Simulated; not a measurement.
A crystal relaxed with r2SCAN in a PAW code has space group Cm (No. 8) and a = 11.563 Å, b = 3.205 Å, c = 5.596 Å, β = 118.9°.

| atom | site | x | y | z |
| --- | --- | --- | --- | --- |
| Al | 2a | 0.5026 | 0.5000 | 0.6737 |
| Al | 2a | 0.7482 | 0.0000 | 0.0848 |
| N | 2a | 0.6908 | 0.5000 | 0.8775 |
| N | 2a | 0.9422 | 0.0000 | 0.2790 |
| Al | 2a | 0.9949 | 0.5000 | 0.1580 |
| Xx | 2a | 0.7428 | 0.5000 | 0.5730 |
| N | 2a | 0.6801 | 0.0000 | 0.3251 |
| N | 2a | 0.9483 | 0.5000 | 0.7788 |

With r2SCAN the valence top lies at k = (0.229, -0.234, -1/2) and the conduction bottom at Γ, 4.26 eV higher; the smallest vertical gap, at Γ, is 4.41 eV. With HSE06 the valence top lies at k = (0.229, -0.234, -1/2) and the conduction bottom at Γ, 5.03 eV higher; the smallest vertical gap, at Γ, is 5.09 eV. Meshes: r2SCAN 8×8×6, HSE06 6×6×4. r2SCAN's ε∞ is a tensor with principal values 4.7, 4.8, 4.9.

Question: Which element is Xx?
A. Sc
B. Y
C. Lu
D. La

Answer: A. Xx is Sc: ScAl3N4 as one 8-atom ordering (Cm) on the wurtzite lattice. Al has 4 N at 1.91–1.97 Å; Al has 4 N at 1.86–1.96 Å; N has 3 Al at 1.90–1.91 Å and 1 Sc at 2.06 Å; N has 4 Al at 1.95–1.97 Å; Al has 4 N at 1.88–1.95 Å; Sc has 4 N at 2.01–2.08 Å; N has 2 Al at 1.86–1.88 Å and 2 Sc at 2.01 Å; N has 3 Al at 1.92 Å and 1 Sc at 2.08 Å.

No spin polarisation. The prototype was imposed, so other structures may be more stable.

Where an edge lies off the special points, it is a point of the mesh or the k point where a search put PBE's edge or least direct gap, reused for the other functionals, whose own edges may lie a little apart.

Coordinates of k points refer to the reciprocal vectors of the primitive cell of the runs.

The meshes of the hybrids are coarse, so their gaps aren't converged to the digits shown.

Timing: 7 timed runs behind this (inputs of 8 atoms) took 5.7 s to 2.7 min of wall time each (median 37 s), on 4 threads of AMD EPYC 9B14 (Zen 4). Among them: PBE band structure, 5.7 s; r2SCAN single point, 9.9 s; PBE relaxation, 30 s; r2SCAN relaxation, 37 s; HSE06 single point, 2.7 min. Launch command: `dft run input.yaml --threads 4 --pin off --max-ram 6451MiB --backend cpu --events-out ev --progress --plain --runs-dir out`. Each time covers all that its run computed. The hosts were shared with other jobs. The program was a development build.
